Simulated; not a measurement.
## How an unstable KZr2 structure lowers its energy

These are results of DFT PBE, scalar-relativistic, plane waves, PAW, not measurements. All cells share a 420 eV cutoff and Γ-centred k meshes spaced at most 0.3 Å⁻¹ (0.19 for metals, 2π included).

The start was the AlB2 type (P6/mmm, No. 191), relaxed within its symmetry. A cell of 6 atoms (2 times the primitive one) was then disturbed at random, relaxed without symmetry and relaxed once more on a fine mesh. For metals, differences of a few meV/atom aren't resolved.

Before:

```cif
data_structure
_symmetry_space_group_name_H-M 'P6/mmm'
_symmetry_Int_Tables_number 191
_cell_length_a 5.8061
_cell_length_b 5.8061
_cell_length_c 2.9301
_cell_angle_alpha 90.000
_cell_angle_beta 90.000
_cell_angle_gamma 120.000
_cell_volume 85.54
loop_
_atom_site_label
_atom_site_type_symbol
_atom_site_symmetry_multiplicity
_atom_site_Wyckoff_symbol
_atom_site_fract_x
_atom_site_fract_y
_atom_site_fract_z
_atom_site_occupancy
K1 K 1 a 0.00000 0.00000 0.00000 1
Zr1 Zr 2 d 0.33333 0.66667 0.50000 1
```

After:

Space group P-1 (No. 2). a = 3.228 Å, b = 6.383 Å, c = 9.293 Å, α = 80.28°, β = 89.33°, γ = 90.00°
```
atom site symmetry x y z
   K    2i         1  0.2446  0.7540  0.4826
  Zr    2i         1  0.7462  0.5972  0.1115
  Zr    2i         1  0.7464  0.0981  0.1112
```

Is this a distortion of the same structure or a reconstruction, and what lowers the energy?

A reconstruction, from P6/mmm (No. 191) to P-1 (No. 2). Each K has on average 6 K contacts in place of 2, longer on average (2.93 → 3.47 Å); each K has on average 6 Zr contacts in place of 12, longer on average (3.66 → 4.07 Å); each Zr has on average 8 Zr contacts in place of 5, shorter on average (3.18 → 3.13 Å).

What does it gain?

626 meV/atom, with the volume going from 28.51 to 31.45 Å³/atom. Against the elements the energy goes from 1.04 to 0.41 eV/atom, so the compound stays hypothetical.

Cost: 4 runs of about 19 core-minutes in all, on Intel Xeon 6975P-C (Granite Rapids) (shared hosts).